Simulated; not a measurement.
**O started on an In site in bixbyite In2O3, 80 atoms, charge 0**

Level of theory: DFT, PBEsol, PAW, plane waves.

Command:

```sh
dft run in.yaml --threads 8 --pin off --max-ram 118750MiB --runs-dir r --events-out ev --progress --plain --backend cuda --devices 0,
```

The input less its lattice and atoms (starting moments on atoms near the defect: 1 μB in all):

```yaml
crystal:
  symmetry: { detect: false }
kpoints:
  mp_grid: { grid: [1, 1, 1], shift: [0.25, 0.25, 0.25] }
hamiltonian:
  xc: pbesol
magnetization:
  spin_polarized: true
scf:
  occupations: { method: fermi_dirac, width: 0.01 }
relax:
  f_tol: 0.03
  max_steps: 80
  escape_saddle: false
  adjacent_minimum: "off"
output:
  forces: true
  eigenvalues: true
  populations: true
```

Start:

```xyz
80
Lattice="10.1614 0.0000 0.0000 0.0000 10.1614 0.0000 0.0000 0.0000 10.1614" Properties=species:S:1:pos:R:3 pbc="T T T"
In    2.5088    2.5376    2.5244
In    4.6986    0.0055    2.5184
In    0.3669   10.1501    7.6422
In    2.5299    4.7349   10.1368
In    7.6362    0.3466   10.1195
In    0.0180    2.5526    4.7488
In   10.1419    7.6004    0.3574
In    0.3670    5.0857    2.5365
In    2.5587    0.3488    5.0489
In    5.0949    2.5443    0.3630
In    7.6402    5.4052   10.1172
In    2.5065    9.8514    0.0097
In    5.0968    2.5189    5.4540
In    5.4114   10.1043    7.6381
In    9.8161    0.0029    2.5294
In    7.6020    2.4943    2.5620
In    7.6191    4.7183    5.0814
In    2.5302    5.4664    5.0491
In    0.0206    7.5820    5.4283
In   10.1411    2.5689    9.7964
In    2.5411    7.6445    2.5329
In    5.1036    7.5907    4.7076
In    2.5206    2.5575    7.6262
In    4.7531    5.1213    7.6537
In    7.5897    7.5881    7.6301
In    2.5399    7.6250    7.6183
In    7.6261    7.6387    2.5336
In    7.5832    2.5739    7.5833
In    9.8088    5.1035    7.6545
In    7.6120    9.7752    5.0639
In    5.0709    7.6356    9.7902
O     3.9519    1.5574    3.9043
O     6.2181    3.4652    3.8961
O     1.1094    1.5843    6.2735
O     3.8520    3.9501    1.5752
O     3.8861    6.2136    3.5320
O     6.2709    1.1235    1.5761
O     1.5848    3.8609    3.9563
O     3.4945    3.8876    6.1943
O     1.5756    6.3022    1.1341
O     1.1374    3.5202    1.1876
O     1.1617    1.1210    3.5095
O     3.4924    1.2040    1.0941
O     5.3899    5.0586    2.5407
O     6.2347    6.6564    1.2066
O     3.9340    8.6095    1.2369
O     8.5879    9.0037    1.0985
O     6.6611    3.9021    1.1347
O     8.9785    1.1102    8.6383
O     6.6440    1.1698    6.2078
O     8.5821    1.2043    3.9801
O     3.8467    1.1092    6.6509
O     9.0641    3.5236    6.2677
O     9.0484    1.6122    1.1832
O     8.9464    3.9554    3.4864
O     8.9942    6.1921    1.5935
O     1.1422    8.5918    8.9599
O     1.1814    6.1880    6.6710
O     1.1857    3.9999    8.5734
O     1.1160    6.6457    3.8631
O     6.2831    9.0631    3.5231
O     1.1863    9.0446    1.5531
O     3.5207    8.9892    3.9700
O     1.5900    8.9844    6.1860
O     3.5361    6.2744    9.0574
O     3.9778    3.4984    8.9711
O     6.2026    1.5134    8.9655
O     1.5835    1.2049    9.0740
O     9.0673    6.6288    8.9939
O     8.9912    9.0371    6.6702
O     6.6555    8.9931    9.0461
O     6.1785    8.5884    6.2873
O     3.9360    6.6483    6.2508
O     9.0575    8.5921    3.8936
O     6.2836    6.1593    8.5867
O     6.2680    3.9537    6.6208
O     3.8962    9.0430    8.6008
O     8.5985    6.2904    6.1808
O     6.6499    6.2933    3.9798
O     8.5931    3.8713    9.0331
```

Steps:

```json
{"step": "start", "energy less the first (eV)": "0.000", "largest force component (eV/Å)": "1.633"}
{"step": "1", "energy less the first (eV)": "-0.918", "largest force component (eV/Å)": "1.129"}
{"step": "2", "energy less the first (eV)": "-1.489", "largest force component (eV/Å)": "1.863"}
{"step": "3", "energy less the first (eV)": "-2.279", "largest force component (eV/Å)": "2.744"}
{"step": "4", "energy less the first (eV)": "-3.141", "largest force component (eV/Å)": "0.823"}
{"step": "5", "energy less the first (eV)": "-3.272", "largest force component (eV/Å)": "3.702"}
{"step": "6", "energy less the first (eV)": "-3.310", "largest force component (eV/Å)": "2.508"}
{"step": "7", "energy less the first (eV)": "-3.573", "largest force component (eV/Å)": "0.686"}
{"step": "8", "energy less the first (eV)": "-3.606", "largest force component (eV/Å)": "0.190"}
{"step": "9", "energy less the first (eV)": "-3.619", "largest force component (eV/Å)": "0.035"}
{"step": "10", "energy less the first (eV)": "-3.620", "largest force component (eV/Å)": "0.010"}
```

End:

```xyz
80
Lattice="10.1614 0.0000 0.0000 0.0000 10.1614 0.0000 0.0000 0.0000 10.1614" Properties=species:S:1:pos:R:3 pbc="T T T"
In    2.4853    2.4590    2.5863
In    4.7783   10.1613    2.5406
In    0.3394   10.1613    7.6206
In    2.4636    4.8198   10.0643
In    7.6456    0.3448    0.0024
In   10.1204    2.5144    4.7550
In   10.1198    7.6468    0.3251
In    0.3706    5.0809    2.5400
In    2.5577    0.3070    5.0950
In    5.1757    2.5452    0.3281
In    7.5621    5.4196    0.0537
In    2.5570    9.8541   10.1469
In    5.1211    2.5041    5.4369
In    5.4625   10.1611    7.6213
In    9.7778    0.0004    2.5400
In    7.5945    2.6038    2.5197
In    7.5626    4.7399    5.0279
In    2.4638    5.3431    5.1779
In   10.1535    7.6023    5.4167
In   10.1538    2.5591    9.8258
In    2.4843    7.7038    2.4946
In    5.1774    7.6158    4.7515
In    2.5534    2.5156    7.6490
In    4.7514    5.0813    7.6201
In    7.6328    7.6085    7.6146
In    2.5540    7.6464    7.5929
In    7.5960    7.5583    2.5615
In    7.6336    2.5523    7.6279
In    9.7674    5.0807    7.6213
In    7.6464    9.8171    5.0788
In    5.1199    7.6563    9.8065
O     3.9470    1.5191    3.8911
O     6.3001    3.3645    3.9839
O     1.1306    1.5571    6.2864
O     3.8566    4.2333    1.7962
O     3.8580    5.9316    3.2833
O     6.3002    1.0797    1.5535
O     1.5785    3.8435    3.9772
O     3.5142    3.8522    6.2556
O     1.5772    6.3187    1.1034
O     1.2268    3.5292    1.1849
O     1.1921    1.0627    3.5409
O     3.5462    1.3094    1.1212
O     4.6397    5.0823    2.5388
O     6.2987    6.7953    1.0993
O     3.9456    8.6436    1.1892
O     8.5977    8.9707    1.1317
O     6.6981    3.7737    0.9924
O     8.9823    1.1245    8.5998
O     6.6874    1.1746    6.2235
O     8.5985    1.1903    3.9479
O     3.8966    1.1072    6.6570
O     9.0259    3.5113    6.2687
O     9.0723    1.5957    1.2078
O     9.0093    3.9690    3.5020
O     9.0083    6.1926    1.5786
O     1.1297    8.6038    8.9554
O     1.1857    6.1997    6.6815
O     1.1853    3.9616    8.5617
O     1.2273    6.6328    3.8964
O     6.3009    9.0817    3.5275
O     1.1908    9.0995    1.5388
O     3.5468    8.8526    3.9597
O     1.5761    8.9503    6.1845
O     3.5153    6.3096    8.9850
O     3.9320    3.5523    9.0869
O     6.2081    1.5613    8.9380
O     1.5763    1.2116    9.0586
O     9.0255    6.6499    8.9734
O     8.9817    9.0358    6.6429
O     6.6865    8.9857    9.0203
O     6.2076    8.5992    6.3050
O     3.9330    6.6102    6.1539
O     9.0740    8.5670    3.8726
O     6.2652    6.2101    8.5545
O     6.2650    3.9513    6.6894
O     3.8959    9.0551    8.5855
O     8.6105    6.2602    6.1968
O     6.7054    6.3906    4.0926
O     8.6104    3.9005    9.0463
```

The run converged.

Time: 26 s of wall time on one NVIDIA GB300 with 8 processor threads, on a host shared with other runs; peak host memory 2.2 GiB.

Task: How much energy did the relaxation gain, and which atom moved most?

Result: 3.62 eV in 10 steps, from a start with small random displacements; atom 44 (O) moved 0.75 Å, the median atom 0.06 Å (drift of the whole cell removed).

The moment started at 1 μB and ended at 1.0 μB; no other spin state is shown. The program warned that the state may not be the lowest. The one k point has no symmetry partners, which can distort the end along one axis.
